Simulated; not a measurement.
# CuO (P-6m2): further runs

One crystal, CuO, is run at these levels: PBE; tasks: single point, equation of state.

Everything below comes from runs of the program. Logs are shortened: lines on timing, memory, paths and dates and some standing lists are left out, and cuts for length are marked.

### Step 1. Starting point

The structure is hexagonal, space group P-6m2 (No. 187). Conventional cell: a = 2.836 Å, b = 2.836 Å, c = 2.768 Å, α = 90.00°, β = 90.00°, γ = 120.00°. Around Cu (site symmetry -6m2) lie 6 O at 2.14 Å. O (site symmetry -6m2) is surrounded by 6 Cu at 2.14 Å.

Measurements of this composition are mostly on another form, of space group No. 15.

### Step 2. Single point, PBE, 9.06 Å³/atom (volume scaled by 0.94)

Contents of input.yaml:

```yaml
crystal:
  lattice:
    - [2.7784246776, 0.0, 0.0]
    - [-1.3892123339, 2.4061863546, 0.0]
    - [0.0, 0.0, 2.7116048266]
  atoms:
    - { symbol: Cu, position: [0.0, 0.0, 0.0] }
    - { symbol: O, position: [0.6666666667, 0.3333333333, 0.5] }
hamiltonian:
  xc: pbe
  pseudopotentials: { kind: nc }
kpoints:
  mp_grid: { grid: [11, 11, 10] }
scf:
  occupations: { method: fermi_dirac, width: 0.05 }
output:
  forces: true
  stress: true
  eigenvalues: true
```

Potentials or basis: NC.

Run with:

```sh
> dft run input.yaml --threads 2 --pin off --max-ram 5632MiB --backend cpu --events-out ev --progress --plain --runs-dir out
```

Output:

```text
Warning: RAYON_NUM_THREADS=2 ignored (pool sized by the plan → 2); use --threads N
Engine: dft, aarch64-unknown-linux-gnu
Pseudopotentials: kind: nc
Pseudopotential: Cu, nc, valence charge 19, recommended cutoff 1251.723767 eV (normal), Cu.nc.paw
Pseudopotential: O, nc, valence charge 6, recommended cutoff 1240 eV (normal), O.nc.paw
Functional definition: PBE
  parameter kappa = 0.804
  parameter beta = 0.06672455060314922
  exchange = pbe_x(kappa = kappa, mu = beta*pi^2/3)
  correlation = pbe_c(beta = beta)
Crystal: 2 atoms, lattice volume = 18.128 Å³
Basis set: ecut = 1251.723767 eV, 1803 PW (Γ), exchange–correlation on 72×72×64 points (8 copies of the dense FFT grid, shifted against one another)
Bands: 17, of which v1, the nominal top of the filled ones, is band 13 counted from 1 (12 counted from 0)
Symmetry: 12 space group operations
Space group: P-6m2 (ITA 187), of the structure as read, at distance tolerance 2.6e-5 Å
k-points: 96 of 1210 (time reversal used)
Non-local potential: Cu, projectors of the file, l = 0: 2, l = 1: 2, l = 2: 2, l = 3: 1
Non-local potential: O, projectors of the file, l = 0: 2, l = 1: 2, l = 2: 1
Initial density: superposition of atomic densities (chi_scale 0.1, normalization cell, long waves kept (reshape's long-wave potential 0.00 eV rms))
Initial wavefunctions: pseudopotential atomic-orbital guess
Functional: x = pbe(κ = 0.804, μ = 0.2195149727645171), c = pbe(β = 0.06672455060314922)
SCF iter   1: F=—  HF=-5625.901135 eV  |F-HF|=—  |Δ(HF+E_count)|=         —  Δρ=9.45e-2  dr2=5.62e-1  ethr=3.10e-3  ⟨swp⟩=4.8  Hψ=7353  notcnv=0
preconditioner: auto → none  [metal: Δε(μ)=0.004 eV  Ē_g=15.590 eV  σ=0.050 eV  W_gap=0.02  n_scr=8 (ndim 8)  ℏωp=36.0 eV  f_vac=0.000  D(μ)=2.59/eV (n_scr^D=40)  sad-step TF]
SCF iter   2: F=—  HF=-5625.806276 eV  |F-HF|=—  |Δ(HF+E_count)|=   9.49e-2  Δρ=3.87e-2  dr2=1.16e-1  ethr=2.25e-3  ⟨swp⟩=2.9  Hψ=3545  notcnv=0
SCF iter   3: F=—  HF=-5625.794201 eV  |F-HF|=—  |Δ(HF+E_count)|=   1.21e-2  Δρ=2.49e-2  dr2=4.38e-2  ethr=4.64e-4  ⟨swp⟩=2.4  Hψ=2543  notcnv=0
SCF iter   4: F=—  HF=-5625.788994 eV  |F-HF|=—  |Δ(HF+E_count)|=   5.21e-3  Δρ=1.08e-2  dr2=6.92e-3  ethr=1.75e-4  ⟨swp⟩=2.0  Hψ=2675  notcnv=0
SCF iter   5: F=—  HF=-5625.788071 eV  |F-HF|=—  |Δ(HF+E_count)|=   9.23e-4  Δρ=2.41e-3  dr2=2.90e-4  ethr=2.77e-5  ⟨swp⟩=2.1  Hψ=2743  notcnv=0
SCF iter   6: F=—  HF=-5625.788119 eV  |F-HF|=—  |Δ(HF+E_count)|=   4.82e-5  Δρ=3.90e-4  dr2=9.30e-6  ethr=1.16e-6  ⟨swp⟩=2.0  Hψ=2322  notcnv=0
SCF iter   7: F=—  HF=-5625.788103 eV  |F-HF|=—  |Δ(HF+E_count)|=   1.57e-5  Δρ=4.14e-5  dr2=7.05e-8  ethr=4.00e-10  ⟨swp⟩=4.0  Hψ=8757  notcnv=0
SCF iter   8: F=-5625.788103 eV  HF=-5625.788103 eV  |F-HF|=6.73e-11  |Δ(HF+E_count)|=   1.02e-7  Δρ=4.82e-6  dr2=1.32e-9  ethr=2.82e-10  ⟨swp⟩=2.6  Hψ=5960  notcnv=0
SCF 1 converged in 8 iterations: F = -5625.788103 eV  dr2 = 1.32e-9
SCF converged after 8 iterations
Free energy (F): -5625.788103 eV
Harris-Foulkes:  -5625.788103 eV  (|F-HF|=6.73e-11)
Internal energy: -5625.765263 eV  (E = F + TS)
E sigma→0 (E₀):  -5625.776683 eV
Entropy (-TS):   -0.022841 eV (-11.420 meV/atom)
Fermi energy:    14.228200 eV
--- Per-component energies (eV) ---
  E_band       = -367.885293
  E_kinetic    = 2694.121802
  E_local      = -4733.182245  (includes V_loc(G=0)·N_el)
  E_nonlocal   = -997.115672
  E_hartree    = 1727.286960
  E_xc         = -762.478780
  E_vxc        = -786.280819  (∫ρ·V_xc dr)
  E_ewald      = -3554.397326
  E_smearing   = -0.022841  (= −TS)
  E_closure    = 0.000000  (closes the sum)
  Σ components = -5625.788103   (vs F -5625.788103, Δ=0.00e0)
--- Forces (eV/Å), atoms counted from 1 ---
  atom   1  Cu     0.00000000     0.00000000     0.00000000
  atom   2  O     -0.00000000    -0.00000000     0.00000000
  max |Σ_I F_I| component: 2.96e-16 eV/Å
--- Stress (GPa, compression-positive) ---
       14.113401       0.000000      -0.000000
        0.000000      14.113401       0.000000
       -0.000000       0.000000       5.918344
  P = ⅓ Tr σ = 11.3817 GPa (113.817 kbar)
--- Band table (eV; the first three rows and the last of 96) ---
  k-point 0: bands = ["-97.9592", "-55.4711", "-55.2643", "-55.2643", "-5.5481", "10.3402", "10.3402", "10.7614", "11.3509", "12.3757", "12.3757", "14.0785", "14.0785", "15.5715", "29.6313", "31.3344", "31.3344"]
  k-point 1: bands = ["-97.9590", "-55.4738", "-55.2641", "-55.2641", "-5.4561", "9.9898", "10.3873", "10.3873", "11.5728", "12.2880", "12.2880", "14.1041", "14.1041", "16.1690", "29.0508", "31.5727", "31.5727"]
  k-point 2: bands = ["-97.9585", "-55.4811", "-55.2635", "-55.2635", "-5.2024", "8.6054", "10.5093", "10.5093", "11.8873", "12.0956", "12.0956", "14.1333", "14.1333", "17.4186", "27.5595", "32.2791", "32.2791"]
  k-point 95: bands = ["-97.9543", "-55.4953", "-55.2861", "-55.2803", "-3.4516", "7.9573", "8.0553", "9.6441", "11.9202", "12.5804", "12.6968", "13.6783", "14.7815", "20.2524", "22.4070", "27.2660", "29.7231"]
```

Wall time 8 s (2 threads of Arm Neoverse V1, shared host); peak memory 0.35 GiB.

What came out:

```
Free energy            : -5625.7881 eV
Pressure               : 11.4 GPa
Band gap on the k mesh : none (metal or under the smearing width)
```

Caveat: an odd number of electrons without spin polarisation forces a metal; a magnetic or distorted state may lie lower; the run has no spin polarisation; semilocal functionals often make such compounds metallic where correlation or magnetic order opens a gap, which also shifts bond lengths.

### Step 3. Single point, PBE, 9.26 Å³/atom (volume scaled by 0.96)

Edit input.yaml of step 2 so:

```diff
@@ -2,5 +2,5 @@
   lattice:
-    - [2.7784246776, 0.0, 0.0]
-    - [-1.3892123339, 2.4061863546, 0.0]
-    - [0.0, 0.0, 2.7116048266]
+    - [2.7979916932, 0.0, 0.0]
+    - [-1.3989958417, 2.4231318872, 0.0]
+    - [0.0, 0.0, 2.7307012645]
   atoms:
```

Potentials or basis: NC.

Run with:

```sh
> dft run input.yaml --threads 2 --pin off --max-ram 5632MiB --backend cpu --events-out ev --progress --plain --runs-dir out
```

Run time: 8 s. Hardware: 2 threads of Arm Neoverse V1, shared host; peak memory 0.36 GiB.

The run converged. Its results:

* Free energy: -5625.8100 eV
* Pressure: 6.9 GPa
* Band gap on the k mesh: none (metal or under the smearing width)

Caveat: an odd number of electrons without spin polarisation forces a metal; a magnetic or distorted state may lie lower; the run has no spin polarisation; semilocal functionals often make such compounds metallic where correlation or magnetic order opens a gap, which also shifts bond lengths.

### Step 4. Single point, PBE, 9.45 Å³/atom (volume scaled by 0.98)

Edit input.yaml of step 3 so:

```diff
@@ -2,5 +2,5 @@
   lattice:
-    - [2.7979916932, 0.0, 0.0]
-    - [-1.3989958417, 2.4231318872, 0.0]
-    - [0.0, 0.0, 2.7307012645]
+    - [2.8172887974, 0.0, 0.0]
+    - [-1.4086443937, 2.4398436697, 0.0]
+    - [0.0, 0.0, 2.7495342821]
   atoms:
```

Run with:

```sh
> dft run input.yaml --threads 2 --pin off --max-ram 5632MiB --backend cpu --events-out ev --progress --plain --runs-dir out
```

Run time: 8.1 s. Hardware: 2 threads of Arm Neoverse V1, shared host; peak memory 0.36 GiB.

Results (log left out):

```
Free energy            : -5625.8218 eV
Pressure               : 2.9 GPa
Band gap on the k mesh : none (metal or under the smearing width)
```

Caveat: an odd number of electrons without spin polarisation forces a metal; a magnetic or distorted state may lie lower; the run has no spin polarisation; semilocal functionals often make such compounds metallic where correlation or magnetic order opens a gap, which also shifts bond lengths.

### Step 5. Single point, PBE, 9.64 Å³/atom

Edit input.yaml of step 4 so:

```diff
@@ -2,5 +2,5 @@
   lattice:
-    - [2.8172887974, 0.0, 0.0]
-    - [-1.4086443937, 2.4398436697, 0.0]
-    - [0.0, 0.0, 2.7495342821]
+    - [2.83632511, 0.0, 0.0]
+    - [-1.41816255, 2.4563296, 0.0]
+    - [0.0, 0.0, 2.76811278]
   atoms:
```

Run with:

```sh
> dft run input.yaml --threads 2 --pin off --max-ram 5632MiB --backend cpu --events-out ev --progress --plain --runs-dir out
```

Run time: 6.8 s. Hardware: 2 threads of Arm Neoverse V1, shared host; peak memory 0.36 GiB.

Results (log left out):

- Free energy: -5625.8245 eV
- Pressure: -0.6 GPa
- Band gap on the k mesh: none (metal or under the smearing width)

Caveat: an odd number of electrons without spin polarisation forces a metal; a magnetic or distorted state may lie lower; the run has no spin polarisation; semilocal functionals often make such compounds metallic where correlation or magnetic order opens a gap, which also shifts bond lengths.

### Step 6. Single point, PBE, 9.84 Å³/atom (volume scaled by 1.02)

Edit input.yaml of step 5 so:

```diff
@@ -2,5 +2,5 @@
   lattice:
-    - [2.83632511, 0.0, 0.0]
-    - [-1.41816255, 2.4563296, 0.0]
-    - [0.0, 0.0, 2.76811278]
+    - [2.8551092674, 0.0, 0.0]
+    - [-1.4275546287, 2.4725971575, 0.0]
+    - [0.0, 0.0, 2.786445187]
   atoms:
```

Potentials or basis: NC.

Run with:

```sh
> dft run input.yaml --threads 2 --pin off --max-ram 5632MiB --backend cpu --events-out ev --progress --plain --runs-dir out
```

It took 9.7 s on 2 threads of Arm Neoverse V1, shared host; peak memory 0.38 GiB.

Results (log left out):

| Item | Value |
| --- | --- |
| Free energy | -5625.8192 eV |
| Pressure | -3.8 GPa |
| Band gap on the k mesh | none (metal or under the smearing width) |

Caveat: an odd number of electrons without spin polarisation forces a metal; a magnetic or distorted state may lie lower; the run has no spin polarisation; semilocal functionals often make such compounds metallic where correlation or magnetic order opens a gap, which also shifts bond lengths.

### Step 7. Single point, PBE, 10.03 Å³/atom (volume scaled by 1.04)

Edit input.yaml of step 6 so:

```diff
@@ -2,5 +2,5 @@
   lattice:
-    - [2.8551092674, 0.0, 0.0]
-    - [-1.4275546287, 2.4725971575, 0.0]
-    - [0.0, 0.0, 2.786445187]
+    - [2.8736494575, 0.0, 0.0]
+    - [-1.4368247237, 2.4886534331, 0.0]
+    - [0.0, 0.0, 2.8045394939]
   atoms:
```

Run with:

```sh
> dft run input.yaml --threads 2 --pin off --max-ram 5632MiB --backend cpu --events-out ev --progress --plain --runs-dir out
```

It took 7.5 s on 2 threads of Arm Neoverse V1, shared host; peak memory 0.37 GiB.

It converged, with:

- Free energy: -5625.8067 eV
- Pressure: -6.6 GPa
- Band gap on the k mesh: none (metal or under the smearing width)

Caveat: an odd number of electrons without spin polarisation forces a metal; a magnetic or distorted state may lie lower; the run has no spin polarisation; semilocal functionals often make such compounds metallic where correlation or magnetic order opens a gap, which also shifts bond lengths.

### Step 8. Single point, PBE, 10.22 Å³/atom (volume scaled by 1.06)

Edit input.yaml of step 7 so:

```diff
@@ -2,5 +2,5 @@
   lattice:
-    - [2.8736494575, 0.0, 0.0]
-    - [-1.4368247237, 2.4886534331, 0.0]
-    - [0.0, 0.0, 2.8045394939]
+    - [2.8919534507, 0.0, 0.0]
+    - [-1.4459767203, 2.5045051563, 0.0]
+    - [0.0, 0.0, 2.8224032844]
   atoms:
```

Run with:

```sh
> dft run input.yaml --threads 2 --pin off --max-ram 5632MiB --backend cpu --events-out ev --progress --plain --runs-dir out
```

Run time: 7.8 s. Hardware: 2 threads of Arm Neoverse V1, shared host; peak memory 0.37 GiB.

It converged, with:

```yaml
Free_energy: -5625.7878 eV
Pressure: -9.1 GPa
Band_gap_on_the_k_mesh: none (metal or under the smearing width)
```

Caveat: an odd number of electrons without spin polarisation forces a metal; a magnetic or distorted state may lie lower; the run has no spin polarisation; semilocal functionals often make such compounds metallic where correlation or magnetic order opens a gap, which also shifts bond lengths.

### Step 9. Equation of state, PBE

Potentials or basis: NC.

No new run: the results of the series are fitted here.

What came out:

```
Equilibrium volume                        : 9.61 Å³/atom
Bulk modulus at fixed shape and positions : 170 GPa
Pressure derivative of the bulk modulus   : 4.8
```

Energy against volume, from the lowest point:
| volume (Å³/atom) | energy (meV/atom) |
| --- | --- |
| 9.064 | 18.21 |
| 9.257 | 7.24 |
| 9.450 | 1.36 |
| 9.643 | 0.00 |
| 9.836 | 2.67 |
| 10.028 | 8.92 |
| 10.221 | 18.36 |

Caveat: the cell was scaled at fixed shape and fractional positions, which overstates the stiffness of a crystal with free parameters, most of all of layers and chains; the run has no spin polarisation.
